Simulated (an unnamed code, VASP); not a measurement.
## PbS: VASP beside the unnamed code

```
CELL_PARAMETERS angstrom
3.32095 0.00000 0.00000
0.00000 3.32095 0.00000
0.00000 0.00000 3.32095
ATOMIC_POSITIONS crystal
Pb 0.00000 0.00000 0.00000
S 0.50000 0.50000 0.50000
```

Alike in both runs: task relaxation of cell and atoms; functional PBE; k mesh 11 × 11 × 11; occupations fermi-dirac, width 0.1 eV; no spin polarisation.

|  | VASP | unnamed code |
| --- | --- | --- |
| version | VASP 6.6.1 | unnamed code |
| potentials or method | VASP PAW PBE potentials, release 64 (Pb_d, S) | PAW with the unnamed code's default frozen-core files, scalar-relativistic |
| plane-wave cutoff (eV) | 600 | 420 |
| valence electrons in the cell | 20 | 20 |

```csv
,VASP,unnamed code,unnamed code less VASP
relaxed volume (Å³/atom),24.32,24.35,+0.029
relaxed cell length with the largest relative difference (Å),3.650,3.652,+0.0015
energy change over the relaxation (meV/atom),-419,-422,-2.4
```

Caveats: the volume moved by over 15 % (VASP). Spin-orbit coupling is left out, which matters for the levels of Pb.

How long it took:

- unnamed code: 16 s of wall time on 1 thread of an Arm Neoverse V1, started by `dft run input.yaml --threads 1 --pin off --max-ram 2048MiB --backend cpu --events-out ev --progress --plain --runs-dir out`.

Each time is that of a single run on a host shared with other jobs, which can slow it. The unnamed code's time covers its whole relaxation, of 8 steps. The unnamed code was a development build. These times show the scale of the cost.
